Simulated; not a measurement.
**How far is this ZnCd3S4 from the hull?**

Method: DFT PBE, scalar-relativistic, plane waves, PAW. All cells share a 420 eV cutoff and Γ-centred k meshes spaced at most about 0.3 Å⁻¹ (2π included). No spin polarisation.

Formation energies are uncorrected and refer to the elements' standard structures at the same level.

These are static total energies at zero pressure. The reference form of S is held partly by dispersion forces, which this level lacks.

The competitors are the elements and 10 reference phases of this chemical system (from databases or known types, among them Cd2S, CdS, CdS2, Zn3Cd, Zn3CdS4, ZnCd3S4, ZnCdS2, ZnS), relaxed at the same level; other known phases may be missing.

The candidate was reached from: Zn and Cd ordered on zinc blende sites.

```yaml
crystal:
  lattice:
    - [4.09631, 0.00000, 0.00000]
    - [0.00000, 4.10908, 5.81543]
    - [0.00000, -4.10908, 5.81543]
  atoms:
    - { symbol: Zn, position: [0.00000, 0.50010, 0.50010] }
    - { symbol: Cd, position: [0.00000, 0.00154, 0.00154] }
    - { symbol: Cd, position: [0.50000, 0.49756, 0.00247] }
    - { symbol: Cd, position: [0.50000, 0.00247, 0.49756] }
    - { symbol: S, position: [0.50000, 0.38690, 0.38690] }
    - { symbol: S, position: [0.00000, 0.85562, 0.38109] }
    - { symbol: S, position: [0.00000, 0.38109, 0.85562] }
    - { symbol: S, position: [0.50000, 0.87472, 0.87472] }
```

The lowest competing mixture at this composition:

```json
{"phase": "CdS", "space group": "P6_3mc (No. 186)", "source": "COD", "share of atoms": "0.7500", "ΔE_f (eV/atom)": "-0.660"}
{"phase": "ZnS", "space group": "F-43m (No. 216)", "source": "COD", "share of atoms": "0.2500", "ΔE_f (eV/atom)": "-0.822"}
```

Q: What are the hull's energy here, the candidate's formation energy and its margin?

A: The hull lies at -0.701 eV/atom, the weighted sum of the last column. The candidate has -0.681 eV/atom, which is 20 meV/atom above it. The candidate matches no cell in the subsets of the Crystallography Open Database and the Materials Project at hand. That margin is within the range where metastable phases are often made. Whether it is a true minimum wasn't tested by phonons.
